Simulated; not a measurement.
**AgCl (rocksalt type): a single-point run**

Aim: a sound single-point run of AgCl (rocksalt type). The structure is shown as the input types it.

Computed with an electronic-structure code (DFT, LDA, all-electron LAPW, scalar-relativistic, unless a step's input says otherwise).

1 further run of the same task is left out (set aside as unsound or not needed).

## 1. Starting point

Symmetry: Fm-3m, No. 225, cubic system. The conventional cell has a = 5.610 Å, b = 5.610 Å, c = 5.610 Å, α = 90.00°, β = 90.00°, γ = 90.00°. Around Ag (site symmetry m-3m) lie 6 Cl at 2.81 Å. Around Cl (site symmetry m-3m) lie 6 Ag at 2.81 Å.

Coordinates:

```xyz
2
Lattice="0.0000 2.8052 2.8052 2.8052 0.0000 2.8052 2.8052 2.8052 0.0000" Properties=species:S:1:pos:R:3 pbc="T T T"
Ag    0.0000    0.0000    0.0000
Cl    2.8052    2.8052    2.8052
```

## 2. Running it

Input file input.yaml:

```yaml
crystal:
  lattice:
    - [0.0, 2.8052039935, 2.8052039935]
    - [2.8052039935, 0.0, 2.8052039935]
    - [2.8052039935, 2.8052039935, 0.0]
  atoms:
    - { symbol: Ag, position: [0.0, 0.0, 0.0] }
    - { symbol: Cl, position: [0.5, 0.5, 0.5] }
kpoints:
  mp_grid: { grid: [12, 12, 12] }
  band_path:
    path:
      - [0.0, 0.0, 0.0]
      - [0.5, 0.0, 0.5]
      - [0.625, 0.25, 0.625]
      - [0.375, 0.375, 0.75]
      - [0.0, 0.0, 0.0]
      - [0.5, 0.5, 0.5]
      - [0.5, 0.25, 0.75]
      - [0.5, 0.0, 0.5]
    npoints: 5
scf:
  occupations: { method: fermi_dirac, width: 0.08 }
  mixing: { algorithm: broyden, beta: 1.0, ndim: 1, preconditioner: none }
  max_iter: 50
hamiltonian:
  xc: lda
  pseudopotentials: { kind: all_electron, lapw: { basis_error: 0.0005 } }
output:
  forces: true
  stress: true
  eigenvalues: true
```

Launch:

```sh
$ dft run input.yaml --threads 1 --pin off --max-ram 2048MiB --backend cpu --events-out ev --progress --plain --runs-dir out
```

**Question.** How will this run end, and is anything wrong with its input?

This run ends as converged. Convergence says nothing about whether the input makes sense.

The suspect setting: scf.mixing.algorithm is broyden; scf.mixing.beta is 1.0; scf.mixing.ndim is 1; scf.mixing.preconditioner is none. The risk: mixing too aggressive. Here it converged all the same; such a setting changes the road, not the converged state. Several mixing settings were changed at once, so this run can't tell how much each is to blame.

The test: delete scf.mixing.algorithm, scf.mixing.beta, scf.mixing.ndim and scf.mixing.preconditioner (the default then holds).

Run times: of two timed runs behind this (inputs of 2 atoms), the shorter took 14 s of wall time and the longer 25 s, on one thread of Arm Neoverse V1. The hosts were shared, and the program was a development build.
